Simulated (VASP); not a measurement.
# TePt (F-43m) in VASP: further runs

The runs below take TePt through optical spectrum, density of states, electric field gradients, with PBE.

Program: VASP 6.6.1. These are calculated values, not measurements. Logs are shortened: lines on timing, memory, paths and dates and some standing lists are left out, and cuts for length are marked.

## (1) Starting point

The structure is cubic, space group F-43m (No. 216). Conventional cell: a = 6.490 Å, b = 6.490 Å, c = 6.490 Å, α = 90.00°, β = 90.00°, γ = 90.00°. Around Pt (site symmetry -43m) lie 4 Te at 2.81 Å. Te (site symmetry -43m) is surrounded by 4 Pt at 2.81 Å.

Measurements of this composition are mostly on another form, of space group No. 166.

## (2) Optical spectrum, PBE

File INCAR:

```
SYSTEM = TePt
ALGO = Normal ; CSHIFT = 0.1
EDIFF = 1E-6 ; ENCUT = 520
GGA = PE ; ISIF = 2
ISMEAR = 0 ; LASPH = .True.
LCHARG = .False. ; LOPTICS = .True.
LREAL = .False. ; LWAVE = .False.
NBANDS = 32 ; NEDOS = 2000
NELM = 100 ; PREC = Accurate
SIGMA = 0.02
```

File KPOINTS:

```
k-points
0
Gamma
  7 7 7
  0 0 0
```

File POSCAR:

```
TePt
1.0
    0.0000000000      3.2450425500      3.2450425500
    3.2450425500      0.0000000000      3.2450425500
    3.2450425500      3.2450425500      0.0000000000
Pt Te
1 1
Direct
    0.0000000000      0.0000000000      0.0000000000
    0.2500000000      0.2500000000      0.2500000000
```

Potentials or basis: VASP PAW PBE potentials, release 64 (Pt, Te).

Launch:

```console
cat potpaw_PBE.64/Pt/POTCAR potpaw_PBE.64/Te/POTCAR > POTCAR
mpirun -np 1 vasp_std > vasp.out
```

OUTCAR:

```text
SYSTEM = TePt
   EDIFF = 1E-6
   ENCUT = 520
   GGA = PE
   ISIF = 2
   ISMEAR = 0
   LASPH = .True.
   LREAL = .False.
   NELM = 100
   PREC = Accurate

 ion  position               nearest neighbor table
   1  0.000  0.000  0.000-   2 2.81   2 2.81   2 2.81   2 2.81
   2  0.250  0.250  0.250-   1 2.81   1 2.81   1 2.81   1 2.81

  LATTYP: Found a face centered cubic cell.
 ALAT       =     6.4900851000

  Lattice vectors:

 A1 = (   0.0000000000,   3.2450425500,   3.2450425500)
 A2 = (   3.2450425500,   0.0000000000,   3.2450425500)
 A3 = (   3.2450425500,   3.2450425500,   0.0000000000)

Analysis of symmetry for initial positions (statically):
=====================================================================
 Subroutine PRICEL returns:
 Original cell was already a primitive cell.

 Routine SETGRP: Setting up the symmetry group for a
 face centered cubic supercell.

 Subroutine GETGRP returns: Found 24 space group operations
 (whereof 24 operations were pure point group operations)
 out of a pool of 48 trial point group operations.

The static configuration has the point symmetry T_d .

Analysis of symmetry for dynamics (positions and initial velocities):
=====================================================================
 Subroutine PRICEL returns:
 Original cell was already a primitive cell.

 Routine SETGRP: Setting up the symmetry group for a
 face centered cubic supercell.

 Subroutine GETGRP returns: Found 24 space group operations
 (whereof 24 operations were pure point group operations)
 out of a pool of 48 trial point group operations.

The dynamic configuration has the point symmetry T_d .

 Subroutine INISYM returns: Found 24 space group operations
 (whereof 24 operations are pure point group operations),
 and found     1 'primitive' translations

----------------------------------------------------------------------------------------

                                     Primitive cell

  volume of cell :      68.3426

  direct lattice vectors                    reciprocal lattice vectors
     0.000000000  3.245042550  3.245042550    -0.154081185  0.154081185  0.154081185
     3.245042550  0.000000000  3.245042550     0.154081185 -0.154081185  0.154081185
     3.245042550  3.245042550  0.000000000     0.154081185  0.154081185 -0.154081185

  length of vectors
     4.589183185  4.589183185  4.589183185     0.266876440  0.266876440  0.266876440

  position of ions in fractional coordinates (direct lattice)
     0.000000000  0.000000000  0.000000000
     0.250000000  0.250000000  0.250000000

  ion indices of the primitive-cell ions
   primitive index   ion index
                 1           1
                 2           2

----------------------------------------------------------------------------------------

 KPOINTS: k-points

Automatic generation of k-mesh.
 Grid dimensions read from file:
 generate k-points for:    7    7    7

 Generating k-lattice:

[... 69 lines left out ...]
   EMIN   =  10.00;   EMAX   =-10.00  energy-range for DOS
   EFERMI =   0.00;   METHOD = LEGACY
   ISMEAR =     0;   SIGMA  =   0.02  broadening in eV -4-tet -1-fermi 0-gaus
   EFERMI_NEDOS =   21; number of points for ismear=-14 and -15
   IALGO  =     38    algorithm
   IMIX   =      4    mixing-type and parameters
     AMIX     =   0.40;   BMIX     =  1.00
     AMIX_MAG =   1.60;   BMIX_MAG =  1.00
  volume/ion in A,a.u.               =      34.17       230.60
  Fermi-wavevector in a.u.,A,eV,Ry     =   1.008984  1.906704 13.851403  1.018049
  Thomas-Fermi vector in A             =   2.141885
   LORBIT       =      0    0 simple, 1 ext, 2 COOP (PROOUT), +10 PAW based schemes
   GGA     = PE    functional components
   LHFCALC =     F    Hartree Fock is set to
   AEXX    =    0.0000 exact exchange contribution
   IVDW    =     0    specifies the selected vdW correction
   LEPSILON=     F    determine dielectric tensor
   LRPA    =     F    only Hartree local field effects (RPA)
 non-spin polarized calculation
 Gauss-broadening in eV      SIGMA  =   0.02
  energy-cutoff  :      520.00
  volume of cell :       68.34
 maximum number of plane-waves:      1865
 NGX is ok and might be reduce to    36
   NGX = 17   NGY = 17   NGZ = 17

 number of electron      16.0000001 magnetization

 Free energy of the ion-electron system (eV)
  ---------------------------------------------------
  ext. energy  EPLUGINS =         0.00000000
  ---------------------------------------------------
  free energy    TOTEN  =        -8.89285102 eV

  energy without entropy =       -8.89254760  energy(sigma->0) =       -8.89269931

 E-fermi :   3.6496     XC(G=0):  -8.7423

 val. band max:        3.6300777819   @ k =  -0.2857   0.1429   0.0000
 cond. band min:       3.7454644877   @ k =   0.2857   0.2857   0.0000
 fundamental gap:      0.1153867057
 Fermi energy:         3.6496362725

 k-point     1 :       0.0000    0.0000    0.0000
  band No.  band energies     occupation
      1      -7.9676      2.00000
      2      -0.0591      2.00000
      3      -0.0591      2.00000
      4      -0.0591      2.00000
      5       1.6417      2.00000
      6       1.6417      2.00000
[... 436 lines left out ...]
      6       1.7104      2.00000
[... 12 lines left out ...]
     19      18.2158      0.00000
     20      19.1348      0.00000
 [bands above 20 left out]

------------------------ aborting loop because EDIFF is reached ----------------------------------------

  FORCE on cell =-STRESS in cart. coord.  units (eV):
  Direction    XX          YY          ZZ          XY          YZ          ZX
  --------------------------------------------------------------------------------------
  -------------------------------------------------------------------------------------
  Total       -4.5386012     -4.5386012     -4.5386012      0.0000000      0.0000000      0.0000000
  in kB     -106.3999503   -106.3999503   -106.3999503      0.0000000      0.0000000      0.0000000
  external PRESSURE =    -106.3999503 kB  Pullay stress =       0.0000000 kB

 VOLUME and BASIS-vectors are now :
 -----------------------------------------------------------------------------
  energy-cutoff  :      520.00
  volume of cell :       68.34
      direct lattice vectors                 reciprocal lattice vectors
     0.000000000  3.245042550  3.245042550    -0.154081185  0.154081185  0.154081185
     3.245042550  0.000000000  3.245042550     0.154081185 -0.154081185  0.154081185
     3.245042550  3.245042550  0.000000000     0.154081185  0.154081185 -0.154081185

 POSITION                                       TOTAL-FORCE (eV/Angst)
 -----------------------------------------------------------------------------------
      0.00000      0.00000      0.00000        -0.000000     -0.000000     -0.000000
      1.62252      1.62252      1.62252         0.000000      0.000000      0.000000
 -----------------------------------------------------------------------------------
    total drift:                               -0.000000     -0.000000     -0.000000

  FREE ENERGIE OF THE ION-ELECTRON SYSTEM (eV)
  ---------------------------------------------------
  free  energy   TOTEN  =        -8.8928510175 eV

  energy  without entropy=       -8.8925476000  energy(sigma->0) =       -8.89269931

 electrical conductivity sigma (Mega S m-1) (frequency dependency in vasprun.xml)
  --------------------------------------------------------------------------------------
       0.064       0.000      -0.000
       0.000       0.064       0.000
      -0.000       0.000       0.064

  frequency dependent IMAGINARY DIELECTRIC FUNCTION (independent particle, no local field effects) density-density
     E(ev)      X         Y         Z        XY        YZ        ZX
  --------------------------------------------------------------------------------------------------------------
     0.00000     0.00000     0.00000     0.00000     0.00000     0.00000     0.00000
     0.45967    11.51420    11.51420    11.51420    -0.00000    -0.00000    -0.00000
     0.91934    26.04582    26.04582    26.04582    -0.00000     0.00000    -0.00000
     1.37901     7.61379     7.61379     7.61379    -0.00000    -0.00000    -0.00000
     1.83869     4.32402     4.32402     4.32402    -0.00000    -0.00000    -0.00000
     2.29836     5.45427     5.45427     5.45427    -0.00000    -0.00000    -0.00000
[... 92 lines left out ...]
    45.04782     0.00067     0.00067     0.00067    -0.00000    -0.00000    -0.00000
    45.50749     0.00065     0.00065     0.00065    -0.00000    -0.00000    -0.00000

  frequency dependent      REAL DIELECTRIC FUNCTION (independent particle, no local field effects) density-density
     E(ev)        X           Y           Z          XY          YZ          ZX
  --------------------------------------------------------------------------------------------------------------
     0.00000    24.39598    24.39598    24.39598    -0.00000    -0.00000    -0.00000
     0.45967    32.15880    32.15880    32.15880    -0.00000    -0.00000    -0.00000
     0.91934    -6.08086    -6.08086    -6.08086    -0.00000     0.00000     0.00000
     1.37901    -2.17476    -2.17476    -2.17476    -0.00000     0.00000    -0.00000
     1.83869     1.20126     1.20126     1.20126     0.00000     0.00000     0.00000
     2.29836     2.41070     2.41070     2.41070    -0.00000    -0.00000    -0.00000
[... 92 lines left out ...]
    45.04782     0.86524     0.86524     0.86524     0.00000     0.00000    -0.00000
    45.50749     0.86828     0.86828     0.86828     0.00000     0.00000    -0.00000

  frequency dependent IMAGINARY DIELECTRIC FUNCTION (independent particle, no local field effects) current-current
     E(ev)      X         Y         Z        XY        YZ        ZX
  --------------------------------------------------------------------------------------------------------------
     0.00000   201.25483   201.25483   201.25483     0.00000     0.00000    -0.00000
     0.45967    24.64543    24.64543    24.64543     0.00000     0.00000    -0.00000
     0.91934    24.12131    24.12131    24.12131    -0.00000    -0.00000    -0.00000
     1.37901     7.09806     7.09806     7.09806     0.00000    -0.00000    -0.00000
     1.83869     4.32962     4.32962     4.32962    -0.00000    -0.00000    -0.00000
     2.29836     5.56497     5.56497     5.56497    -0.00000    -0.00000    -0.00000
[... 92 lines left out ...]
    45.04782     0.00007     0.00007     0.00007    -0.00000     0.00000     0.00000
    45.50749     0.00007     0.00007     0.00007    -0.00000     0.00000     0.00000

  frequency dependent      REAL DIELECTRIC FUNCTION (independent particle, no local field effects) current-current
     E(ev)        X           Y           Z          XY          YZ          ZX
  --------------------------------------------------------------------------------------------------------------
     0.00000    22.76203    22.76203    22.76203    -0.00000    -0.00000    -0.00000
     0.45967    26.77452    26.77452    26.77452    -0.00000    -0.00000    -0.00000
     0.91934   -11.42240   -11.42240   -11.42240    -0.00000    -0.00000    -0.00000
     1.37901    -3.13253    -3.13253    -3.13253    -0.00000     0.00000     0.00000
     1.83869     0.80244     0.80244     0.80244    -0.00000     0.00000     0.00000
     2.29836     1.97613     1.97613     1.97613    -0.00000    -0.00000     0.00000
[... 92 lines left out ...]
    45.04782     0.86535     0.86535     0.86535     0.00000     0.00000     0.00000
    45.50749     0.86839     0.86839     0.86839     0.00000     0.00000     0.00000
```

It took 41 s on 1 thread of Intel Xeon 6975P-C (Granite Rapids), shared host; peak memory 0.25 GiB.

What came out:

| Quantity | Value |
| --- | --- |
| Free energy | -8.8929 eV |
| Pressure | -10.6 GPa |
| Band gap on the k mesh | none (metal or under the smearing width) |

Dielectric function (mean over the directions given):
| energy (eV) | real part | imaginary part |
| --- | --- | --- |
| 0.28 | 27.10 | 2.76 |
| 0.92 | -6.08 | 26.05 |
| 1.56 | 2.71 | 6.28 |
| 2.30 | 2.41 | 5.45 |
| 2.94 | 3.70 | 2.33 |
| 3.59 | 6.51 | 3.05 |
| 4.32 | 4.26 | 5.56 |
| 4.96 | 0.72 | 4.13 |
| 5.70 | 2.96 | 4.10 |
| 6.34 | 2.28 | 4.47 |
| 6.99 | 1.61 | 5.94 |
| 7.72 | -0.94 | 3.06 |
| 8.37 | -0.54 | 3.02 |
| 9.01 | -0.63 | 1.93 |
| 9.74 | -0.15 | 2.07 |
| 10.39 | -0.33 | 1.23 |
| 11.12 | 0.23 | 1.46 |
| 11.77 | 0.06 | 1.30 |
| 12.41 | 0.04 | 1.30 |
| 13.15 | 0.10 | 1.00 |
| 13.79 | 0.49 | 1.07 |
| 14.43 | -0.16 | 1.14 |
| 15.17 | -0.05 | 0.90 |
| 15.81 | 0.06 | 0.72 |
| 16.55 | 0.15 | 0.60 |
| 17.19 | 0.24 | 0.57 |
| 17.84 | 0.21 | 0.57 |
| 18.57 | 0.36 | 0.56 |
| 19.21 | 0.30 | 0.54 |
| 19.95 | 0.36 | 0.46 |

Caveat: spectra need much finer meshes, so this one isn't converged; independent-particle spectra lack excitons; the intraband (Drude) part of a metal's response may be missing. Spin-orbit coupling is left out, which matters for the levels of Pt, Te.

## (3) Density of states, PBE

POSCAR is that of step 2.

File INCAR.step1:

```
SYSTEM = TePt
ALGO     = Normal         ! electronic algorithm
EDIFF    = 1E-6           ! SCF threshold, eV
ENCUT    = 520            ! plane-wave cutoff, eV
GGA      = PE             ! functional
ISIF     = 2              ! what is computed and relaxed
ISMEAR   = 0              ! smearing method
LASPH    = .TRUE.         ! aspherical terms in the spheres
LCHARG   = .TRUE.         ! write CHGCAR
LMAXMIX  = 4              ! l up to which the mixer works
LREAL    = .FALSE.        ! projectors in reciprocal space
LWAVE    = .FALSE.        ! write WAVECAR
NBANDS   = 15             ! bands
NELM     = 100            ! most SCF steps
PREC     = Accurate       ! precision mode
SIGMA    = 0.02           ! smearing width, eV
```

File KPOINTS.step1:

```
k-points
0
G
  7 7 7
  0 0 0
```

File INCAR.step2:

```
SYSTEM = TePt
ALGO     = Normal         ! electronic algorithm
EDIFF    = 1E-6           ! SCF threshold, eV
ENCUT    = 520            ! plane-wave cutoff, eV
GGA      = PE             ! functional
ICHARG   = 11             ! starting density
ISIF     = 2              ! what is computed and relaxed
ISMEAR   = -5             ! smearing method
LASPH    = .TRUE.         ! aspherical terms in the spheres
LCHARG   = .FALSE.        ! write CHGCAR
LMAXMIX  = 4              ! l up to which the mixer works
LORBIT   = 11             ! projections on sites
LREAL    = .FALSE.        ! projectors in reciprocal space
LWAVE    = .FALSE.        ! write WAVECAR
NBANDS   = 15             ! bands
NEDOS    = 1001           ! points of the DOS
NELM     = 100            ! most SCF steps
PREC     = Accurate       ! precision mode
SIGMA    = 0.02           ! smearing width, eV
```

File KPOINTS.step2:

```
k-points
0
G
  11 11 11
  0 0 0
```

Potentials or basis: VASP PAW PBE potentials, release 64 (Pt, Te).

Launch:

```console
cat potpaw_PBE.64/Pt/POTCAR potpaw_PBE.64/Te/POTCAR > POTCAR
cp INCAR.step1 INCAR
cp KPOINTS.step1 KPOINTS
mpirun -np 1 vasp_std > vasp.out
cp INCAR.step2 INCAR
cp KPOINTS.step2 KPOINTS
mpirun -np 1 vasp_std > vasp.out
```

Run time: 45 s. Hardware: 1 thread of Intel Xeon 6975P-C (Granite Rapids), shared host; peak memory 0.23 GiB.

Results (log left out):

| Quantity | Value |
| --- | --- |
| Valence electrons inside the program's atomic spheres | Pt 8.99; Te 3.20 |

Levels at points of the mesh, in eV from the Fermi level:
| k point | band 5 | band 6 | band 7 | band 8 | band 9 | band 10 | band 11 | band 12 |
| --- | --- | --- | --- | --- | --- | --- | --- | --- |
| (0.00, 0.00, 0.00) | -2.02 | -2.02 | 0.89 | 1.76 | 1.76 | 1.76 | 5.52 | 5.52 |

States per cell in windows of 1 eV (zero at the Fermi level; states under -8 eV left out):
| from (eV) | total | Pt1_d | Te2_p | Pt1_p | Pt1_s | Te2_d | Te2_s |
| --- | --- | --- | --- | --- | --- | --- | --- |
| -8.0 | 0.00 | 0.00 | 0.00 | 0.00 | 0.00 | 0.00 | 0.00 |
| -7.0 | 0.00 | 0.00 | 0.00 | 0.00 | 0.00 | 0.00 | 0.00 |
| -6.0 | 0.00 | 0.00 | 0.00 | 0.00 | 0.00 | 0.00 | 0.00 |
| -5.0 | 1.91 | 0.25 | 0.45 | 0.02 | 0.37 | 0.00 | 0.01 |
| -4.0 | 4.14 | 1.99 | 0.91 | 0.10 | 0.03 | 0.01 | 0.00 |
| -3.0 | 2.05 | 1.74 | 0.01 | 0.00 | 0.02 | 0.02 | 0.00 |
| -2.0 | 3.65 | 2.94 | 0.07 | 0.03 | 0.06 | 0.02 | 0.03 |
| -1.0 | 2.22 | 1.07 | 0.34 | 0.11 | 0.06 | 0.01 | 0.03 |
| 0.0 | 1.65 | 0.65 | 0.39 | 0.10 | 0.03 | 0.01 | 0.01 |
| 1.0 | 0.32 | 0.12 | 0.10 | 0.01 | 0.00 | 0.00 | 0.00 |
| 2.0 | 0.44 | 0.02 | 0.08 | 0.02 | 0.10 | 0.01 | 0.04 |
| 3.0 | 1.30 | 0.08 | 0.24 | 0.04 | 0.31 | 0.05 | 0.05 |
| 4.0 | 0.82 | 0.06 | 0.09 | 0.08 | 0.09 | 0.04 | 0.03 |
| 5.0 | 1.46 | 0.09 | 0.11 | 0.19 | 0.04 | 0.12 | 0.02 |
| 6.0 | 1.94 | 0.10 | 0.15 | 0.31 | 0.01 | 0.19 | 0.02 |
| 7.0 | 1.34 | 0.08 | 0.17 | 0.16 | 0.01 | 0.12 | 0.01 |

Caveat: tetrahedron occupations give inexact forces and stress in metals.

(Part 1 of 2 ends here.)
